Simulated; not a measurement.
Free-standing sheet of LaSeCl:

```
CELL_PARAMETERS angstrom
4.15964 0.00000 0.00000
-2.07982 3.60236 0.00000
0.00000 0.00000 32.00000
ATOMIC_POSITIONS crystal
La 0.00000 0.00000 0.50245
Se 0.33333 0.66667 0.55268
Cl 0.33333 0.66667 0.44487
```

Method: DFT PBE+D3(BJ), scalar-relativistic, plane waves, PAW. Cutoff 420 eV; k points 9×9×1 on the computed 3-atom cell (Γ-centred); Gaussian smearing, width 0.02 eV; no spin polarisation. No periodic images along c.

Without a field its gap is 2.35 eV.

Q: An external electric field is applied along +c with the atoms held. How do the gap, the energy and the largest force respond?

A: 
```tsv
field (V/Å)	gap	ΔE (meV/cell)	largest force (eV/Å)
-0.20	2.37 eV	-19.3	0.106
+0.10	2.34 eV	3.7	0.057
+0.20	2.32 eV	3.5	0.112
+0.35	2.30 eV	-4.3	0.192
```

All gaps are read on the mesh alone.

Spin-orbit coupling is left out, which matters for the bands of heavy elements. Empty f levels come out too low without a Hubbard U and can form the conduction band's edge or flat bands above it. The sheet is a generated trial structure of the 1H type, which may not exist. An odd k mesh misses the midpoints of the zone's edges, so a slab's gap and band edges read on it can be off.

The energies follow ΔE = −p·F − ½·α·F² with |p| = 0.057 e·Å and α = 0.396 e·Å²/V a cell (5.7 Å³ as a polarisability volume), for clamped atoms.

Wall times with 3 atoms in the input: PBE+D3(BJ) cell relaxation, 14 s; PBE+D3(BJ) single point (4 runs), 10 to 15 s each. They ran on 2 threads of Intel Xeon Platinum 8488C (Sapphire Rapids). The times give a sense of scale, and aren't a controlled comparison. The hosts were shared, and the program was a development build.
